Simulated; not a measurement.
# GdCo2B2 (ThCr2Si2-type structure)

Computed with an electronic-structure code (plane waves, PAW, 420 eV cutoff): PBE+U (U_eff = 6 eV on Gd 4f), scalar-relativistic, collinear spin, 10×10×10 k-mesh, Gaussian smearing of 0.05 eV. The datasets are the program's generated set soft_2.

```xyz
5
Lattice="-1.7790 1.7790 4.8115 1.7790 -1.7790 4.8115 1.7790 1.7790 -4.8115" Properties=species:S:1:pos:R:3 pbc="T T T"
Gd    0.0000    0.0000    0.0000
Co    0.0000    1.7790    2.4058
Co    1.7790    0.0000    2.4058
B     0.0000    0.0000    3.3088
B     0.0000    0.0000    6.3142
```

The Crystallography Open Database holds a cell of this formula and space group, from which this one stands far in volume, proportions or bonds. The database's entry of this formula in the relaxed cell's space group, I4/mmm, has axes of 3.573 × 3.573 × 9.540 Å and 12.18 Å³/atom (1973), the relaxed one 3.558 × 3.558 × 9.623 Å and 12.18.

Magnetic state: ferromagnetic, site spin moments Gd 7.07 μB.

The cell has space group I4/mmm (read at 0.01 Å). In it the stress is 0.04, 0.04, 0.06, 0.00, 0.00, 0.00 GPa and the largest force component 0.002 eV/Å. Each change below starts from this cell, without further relaxation. Stress is in GPa, positive in compression, in the order xx, yy, zz, yz, xz, xy; energies are counted from the cell above and are free energies with the smearing's entropy, which match forces and stress in a metal.

Task: What happens when atom 2 (Co) is moved by 0.05 Å along z?

Result: The energy changes by 14.6 meV per cell, and the force on it along the shift is -0.584 eV/Å (−F/u = 11.69 eV/Å²). Stress: -0.50, 0.75, 0.10, 0.00, 0.00, 0.00.
```tsv
atom	Fx (eV/Å)	Fy	Fz
Gd1	0.000	0.000	0.186
Co2	0.000	0.000	-0.584
Co3	0.000	0.000	0.004
B4	0.000	0.000	0.203
B5	0.000	0.000	0.191
```
In a harmonic crystal the energy would rise by −½F·u = ½ × 11.69 × 0.05² eV = 14.6 meV, which matches.

Task: A single strain component, atoms carried along, gave the stress -6.86, -2.15, -1.94, 0.00, 0.00, 0.00. Which component, and about how large?

Result: An engineering strain of 2 % in xx; the energy changes by 26.4 meV per cell.

Task: All atoms and the cell are disturbed at random:
```
CELL_PARAMETERS angstrom
-1.82858 1.72408 4.84538
1.71540 -1.77829 4.82358
1.86325 1.81296 -4.86543
ATOMIC_POSITIONS crystal
Gd 0.01946 0.06944 0.03187
Co 0.81118 0.25073 0.56946
Co 0.17059 0.74337 0.41975
B 0.34104 0.28398 0.96051
B 0.65773 0.65248 0.01841
```
Give the energy change, the stress and the forces.

Result: 2615.0 meV per cell; stress 20.72, 22.69, 13.51, 8.92, 7.34, -2.47 GPa. Spin moments: Gd 6.99 μB.
| atom | Fx (eV/Å) | Fy | Fz |
| --- | --- | --- | --- |
| Gd1 | -1.023 | 0.770 | -3.168 |
| Co2 | 0.068 | -6.791 | 0.380 |
| Co3 | -1.318 | 6.846 | 1.639 |
| B4 | 2.126 | 2.179 | 1.837 |
| B5 | 0.146 | -3.005 | -0.688 |

No spin–orbit coupling, a notable omission for heavy elements. The run wasn't fully tested for a lower electronic state. Site moments are of spin, integrated over atomic spheres.

Timing: 4 timed runs behind this (inputs of 5 atoms) took 26 s to 2.3 min of wall time each, on 4 threads of Arm Neoverse V2. Launch command: `dft run input.yaml --threads 4 --pin off --max-ram 8192MiB --backend cpu --events-out ev --progress --plain --runs-dir out`. The hosts were shared, and the program was a development build.
